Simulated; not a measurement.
## Quadrupolar parameters in ZrN under strain

The cell is an entry of the Crystallography Open Database (COD), relaxed with PBE at fixed cell and then changed (z stretched by 1 %, ions relaxed).

```xyz
2
Lattice="0.0000 2.2842 2.3071 2.2842 0.0000 2.3071 2.2842 2.2842 0.0000" Properties=species:S:1:pos:R:3 pbc="T T T"
Zr    0.0000    0.0000    0.0000
N     2.2842    2.2842    2.3071
```

Sites (sets of like atoms) are named by element and the number of their first atom in this list.

The numbers come from a DFT calculation (PBE, plane waves and PAW, scalar-relativistic, 420 eV cutoff, Γ-centred 18×18×18 k-points, Fermi–Dirac smearing 0.05 eV).

C_Q = eQV_zz/h, which is 24.18 MHz for Q = 1 b and V_zz = 10²¹ V/m²; η = (V_xx − V_yy)/V_zz.

⁹¹Zr: I = 5/2, Q = -176.0 mb; ¹⁴N: I = 1, Q = 20.44 mb. Quadrupole moments are those of Pyykkö's year-2017 table.

```csv
site,atoms (order as listed),first shell,"V_xx, V_yy, V_zz (10²¹ V/m²)",η,C_Q (MHz)
Zr,1,6 N at 2.28–2.31 Å,"-0.88, -0.88, 1.76",0.00,-7.48
N,2,6 Zr at 2.28–2.31 Å,"-0.17, -0.17, 0.34",0.00,0.166
```

An axis of threefold or higher order runs through Zr and N, so V_zz lies along it and η is zero.

With no gap above 0.1 eV, as in a metal, the gradients can converge slowly in k. Without spin–orbit coupling (the program notes it for Zr) the gradients can shift by some per cent, and by up to a factor of two, as the program warns.

The relaxation (1 step) took 9.4 s of wall time (9.2 s of CPU time) and 0.55 GiB at its peak, on 1 thread of Intel Xeon Platinum 8488C (Sapphire Rapids) (x86_64; 16 cores open to the job, memory cap 3.0 GiB, no GPU), a shared host with a load of 0.3 a core.
